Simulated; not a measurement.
input.yaml

```yaml
crystal:
  lattice:
    - [0.0, 2.6468511385, 2.6468511385]
    - [2.6468511385, 0.0, 2.6468511385]
    - [2.6468511385, 2.6468511385, 0.0]
  atoms:
    - { symbol: Na, position: [0.0, 0.0, 0.0] }
hamiltonian:
  xc: pbe
  pseudopotentials:
    kind: paw
    paw:
      Na: "pseudopotentials/Na.paw"
basis:
  ecutwfc: 420
  fft_grid_basis: typed
kpoints:
  mp_grid: { grid: [17, 17, 17], shift: [0, 0, 0] }
magnetization:
  spin_polarized: false
scf:
  occupations: { method: fermi_dirac, width: 0.1 }
```

and its output:

```
Engine: dft, x86_64-unknown-linux-gnu
Pseudopotentials: kind: paw
Pseudopotential: Na, paw, valence charge 9, recommended cutoff 420 eV (normal) 
Functional definition: PBE
  parameter kappa = 0.804
  parameter beta = 0.06672455060314922
  exchange = pbe_x(kappa = kappa, mu = beta*pi^2/3)
  correlation = pbe_c(beta = beta)
Crystal: 1 atoms, lattice volume = 37.087 Å³
Basis set: ecut = 420 eV, 725 PW (Γ)
Bands: 9, of which v1, the nominal top of the filled ones, is band 5 counted from 1 (4 counted from 0)
Symmetry: 48 space group operations
Space group: Fm-3m (ITA 225), of the structure as read, at distance tolerance 3.3e-5 Å
k-points: 165 of 4913
Non-local potential: Na, projectors of the file, l = 0: 3, l = 1: 2, l = 2: 1
PAW form: soft (Blöchl's): semilocal exchange-correlation on the pseudo side does not see the compensation charge
PAW one-centre angular grid: Na, 110 points (default); XC on 64 Gauss nodes
Initial density: superposition of atomic densities (neutral atoms: chi_scale 0, normalization atom), corrected by the library's trained network
Initial wavefunctions: pseudopotential atomic-orbital guess
Functional: x = pbe(κ = 0.804, μ = 0.2195149727645171), c = pbe(β = 0.06672455060314922)
SCF iter   1: F=—  HF=-1486.424399 eV  |F-HF|=—  |Δ(HF+E_count)|=         —  Δρ=4.56e-4  dr2=3.51e-5  ethr=1.77e-3  ⟨swp⟩=4.9  Hψ=9520  notcnv=0
SCF iter   2: F=—  HF=-1486.424275 eV  |F-HF|=—  |Δ(HF+E_count)|=   1.24e-4  Δρ=1.34e-4  dr2=5.06e-6  ethr=3.90e-7  ⟨swp⟩=2.3  Hψ=3635  notcnv=0
SCF iter   3: F=—  HF=-1486.424294 eV  |F-HF|=—  |Δ(HF+E_count)|=   1.90e-5  Δρ=5.49e-5  dr2=9.11e-7  ethr=5.62e-8  ⟨swp⟩=2.0  Hψ=2071  notcnv=0
iter 4 did not close the SCF: its close was put off for the readings that it lacked (scf_convergence_deferred on its scf_iter line)
SCF iter   4: F=-1486.424299 eV  HF=-1486.424299 eV  |F-HF|=6.86e-8  |Δ(HF+E_count)|=   4.39e-6  Δρ=2.00e-5  dr2=6.15e-8  ethr=1.01e-8  ⟨swp⟩=2.1  Hψ=2094  notcnv=0
iter 5 did not close the SCF: its close was put off for the readings that it lacked (scf_convergence_deferred on its scf_iter line)
SCF iter   5: F=-1486.424299 eV  HF=-1486.424299 eV  |F-HF|=1.41e-9  |Δ(HF+E_count)|=   3.58e-8  Δρ=3.39e-6  dr2=1.98e-9  ethr=6.83e-10  ⟨swp⟩=2.0  Hψ=2128  notcnv=0
SCF iter   6: F=-1486.424299 eV  HF=-1486.424299 eV  |F-HF|=1.21e-11  |Δ(HF+E_count)|=  7.37e-10  Δρ=2.48e-7  dr2=9.20e-12  ethr=2.20e-11  ⟨swp⟩=1.0  Hψ=4290  notcnv=0
SCF 1 converged in 6 iterations: F = -1486.424299 eV  dr2 = 9.20e-12
SCF converged after 6 iterations
Free energy (F): -1486.424299 eV
Harris-Foulkes:  -1486.424299 eV  (|F-HF|=1.21e-11)
Internal energy: -1486.408089 eV  (E = F + TS)
E sigma→0 (E₀):  -1486.416194 eV
Entropy (-TS):   -0.016210 eV (-16.210 meV/atom)
Fermi energy:    1.735788 eV
--- Per-component energies (eV) ---
  E_band       = -241.093699
  E_kinetic    = 120.171862
  E_local      = -1442.976522  (includes V_loc(G=0)·N_el)
  E_nonlocal   = 115.108297
  E_hartree    = 527.898442
  E_xc         = -38.351431
  E_vxc        = -49.276347  (∫ρ·V_xc dr)
  E_paw        = -263.163108  (= ΣΔE_a)
  E_vpaw       = -39.917777  (= ΣTr[D̂ρ^β])
  E_aug_tail   = -0.000029  (compensation charges beyond the density's cutoff)
  E_ewald      = -505.095601
  E_smearing   = -0.016210  (= −TS)
  E_closure    = 0.000000  (closes the sum)
  Σ components = -1486.424299   (vs F -1486.424299, Δ=0.00e0)
```

Timing: the run behind this took 4.2 s of wall time on one thread (processor not recorded). The program was a development build.
